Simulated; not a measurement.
The calculation used DFT PBE, scalar-relativistic, plane waves, PAW. All cells share a 420 eV cutoff and Γ-centred k meshes spaced at most about 0.3 Å⁻¹ (about 0.25 or finer for metals, 2π included). Spin is collinear.

All energies are static (0 K, no zero-point motion).

Compare these two cells of VSF₃, each relaxed at this level.

1. (opposed moments near 1.7 μB on the magnetic atoms; signs in the order of the file + − 0 0 0)

```yaml
crystal:
  lattice:
    - [4.05303, 0.00000, 0.00000]
    - [0.00000, 4.05303, 0.00000]
    - [0.00000, 0.00000, 4.05303]
  atoms:
    - { symbol: V, position: [0.50000, 0.50000, 0.50000] }
    - { symbol: S, position: [0.00000, 0.00000, 0.00000] }
    - { symbol: F, position: [0.00000, 0.50000, 0.50000] }
    - { symbol: F, position: [0.50000, 0.00000, 0.50000] }
    - { symbol: F, position: [0.50000, 0.50000, 0.00000] }
```

2. (parallel moments up to 3.3 μB, with smaller opposite ones on S)

```yaml
crystal:
  lattice:
    - [4.32095, 0.00000, 0.00000]
    - [0.00000, 4.32095, 0.00000]
    - [0.00000, 0.00000, 4.32095]
  atoms:
    - { symbol: V, position: [0.00000, 0.00000, 0.00000] }
    - { symbol: S, position: [0.50000, 0.50000, 0.50000] }
    - { symbol: F, position: [0.50000, 0.50000, 0.00000] }
    - { symbol: F, position: [0.00000, 0.50000, 0.50000] }
    - { symbol: F, position: [0.50000, 0.00000, 0.50000] }
```

Problem. Which placement of the atoms is lower in energy, and by how much?

Solution. Cell 1 is lower, by 1.29 eV/atom. The two share one framework of sites and differ in which element sits where. Cell 1 has the cubic perovskite type, space group Pm-3m (No. 221), 13.3 Å³/atom and no gap on its mesh; cell 2 has the cubic perovskite type, space group Pm-3m (No. 221), 16.1 Å³/atom and no gap. The shortest distance is 2.03 Å (V–F) in cell 1 and 2.16 Å (S–F) in cell 2. Their magnetic states differ too, which can make part of the margin. The denser one is the lower, and pressure would at first widen the difference. In cell 1, V has 6 F at 2.03 Å; S has 12 F at 2.87 Å (long contacts); around F lie 2 V at 2.03 Å, 4 S at 2.87 Å and 8 F at 2.87 Å. In cell 2, around V lie 12 F at 3.06 Å (long contacts); S is surrounded by 6 F at 2.16 Å; around F lie 2 S at 2.16 Å, 4 V at 3.06 Å and 8 F at 3.06 Å. Both come from invented guesses. The two hold different spin states, and a Hubbard U can change their order.

The zero gap of Pm-3m at 13.3 Å³/atom, Pm-3m at 16.1 Å³/atom may come from the functional, which often closes small gaps. No Hubbard U is applied to the 3d shell of V. Another magnetic order may lie lower. Cells relaxed within their symmetry can be saddle points.
